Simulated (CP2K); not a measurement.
Runs of CP2K 2026.2 on TePt. Symmetry: Pm-3m, No. 221, cubic system. The conventional cell has a = 3.559 Å, b = 3.559 Å, c = 3.559 Å, α = 90.00°, β = 90.00°, γ = 90.00°. Pt (site symmetry m-3m) is surrounded by 8 Te at 3.08 Å. Around Te (site symmetry m-3m) lie 8 Pt at 3.08 Å. Measurements of this composition are mostly on another form, of space group No. 166.

```csv
level,cutoff of the non-local correlation (Ry),gap on the mesh (eV),pressure (GPa)
SCAN,-,none,-11.3
PBE,-,none,-8.6
BEEF-vdW,300,none,(b)
RPBE,-,none,-6.9
PBEsol,-,none,(a)
```

Alike in all rows: task single point; potentials or basis POTENTIAL_UZH Pt GTH-PBE-q18, Te GTH-PBE-q6; TZVP-MOLOPT-PBE-GTH basis; no spin polarisation; cell as given; k mesh 8 × 8 × 8; smearing fermi-dirac 0.05 eV.

Question: Estimate the missing entries.

Answer: (a) -12.7; (b) -5.4.

Caveats: the basis of atomic orbitals isn't converged, which shifts pressures, moduli and gaps; the potentials were made for another functional, which shifts forces and pressure (some runs).

A k mesh can miss the band edges, and the runs leave out spin-orbit coupling on Pt, Te.

A gap of «none» marks a metal or a gap under the smearing width.

Wall-clock times with 2 atoms in the input: RPBE single point, 20 s; PBE single point, 20 s; PBEsol single point, 21 s; BEEF-vdW single point, 22 s; SCAN single point, 39 s. They ran on one thread of Arm Neoverse V2. Launch command: `OMP_NUM_THREADS=1 cp2k.psmp -i tept_scf.inp -o tept_scf.out`. Each time covers all that its run computed. The hosts were shared, so the times are rough.
